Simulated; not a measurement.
# CaCN2: the cost of one run

Computed with an electronic-structure code (DFT PBE, scalar-relativistic, plane waves, PAW, unless a step's input says otherwise).

2 further runs of the same task are left out: 1 that didn't finish, 1 set aside as unsound or not needed.

### Step 1. The structure to begin with

Symmetry: R-3m, No. 166, trigonal system. Conventional cell: a = 3.701 Å, b = 3.701 Å, c = 14.714 Å, α = 90.00°, β = 90.00°, γ = 120.00°. Around Ca (site symmetry -3m) lie 6 N at 2.45 Å. Around C (site symmetry -3m) lie 2 N at 1.25 Å. Around N (site symmetry 3m) lie 1 C at 1.25 Å.

As a file:

```cif
data_structure
_symmetry_space_group_name_H-M 'P 1'
_symmetry_Int_Tables_number 1
_cell_length_a 5.3500
_cell_length_b 5.3500
_cell_length_c 5.3500
_cell_angle_alpha 40.470
_cell_angle_beta 40.470
_cell_angle_gamma 40.470
_cell_volume 58.18
loop_
_atom_site_label
_atom_site_type_symbol
_atom_site_fract_x
_atom_site_fract_y
_atom_site_fract_z
_atom_site_occupancy
Ca1 Ca 0.00000 0.00000 0.00000 1
C1 C 0.50000 0.50000 0.50000 1
N1 N 0.41500 0.41500 0.41500 1
N2 N 0.58500 0.58500 0.58500 1
```

The structure comes from the Crystallography Open Database.

### Step 2. Functional and cell changed: LDA

The change: strain xx, yy, zz, yz, xz, xy = -0.5, -0.5, -0.5, +0.0, +0.0, +0.0 %.

The input, input.yaml:

```yaml
crystal:
  lattice:
    - [1.8414196609, 1.0631441369, 4.8809697854]
    - [-1.8414196609, 1.0631441369, 4.8809697854]
    - [0.0, -2.1262882738, 4.8809697854]
  atoms:
    - { symbol: Ca, position: [0.0, 0.0, 0.0] }
    - { symbol: C, position: [0.5, 0.5, 0.5] }
    - { symbol: "N", position: [0.415, 0.415, 0.415] }
    - { symbol: "N", position: [0.585, 0.585, 0.585] }
basis:
  ecutwfc: 420
kpoints:
  mp_grid: { grid: [9, 9, 9] }
hamiltonian:
  xc: lda
scf:
  occupations: { method: gaussian, width: 0.02 }
output:
  forces: true
  stress: true
  eigenvalues: true
```

Started as:

```sh
$ dft run input.yaml --threads 1 --pin off --max-ram 1331MiB --backend cpu --events-out ev --progress --plain --runs-dir out
```

**Question.** How long does this run take on 1 thread of an Arm CPU, shared host, and how much memory does it need?

About 5.5 s, with a peak of 0.32 GiB.
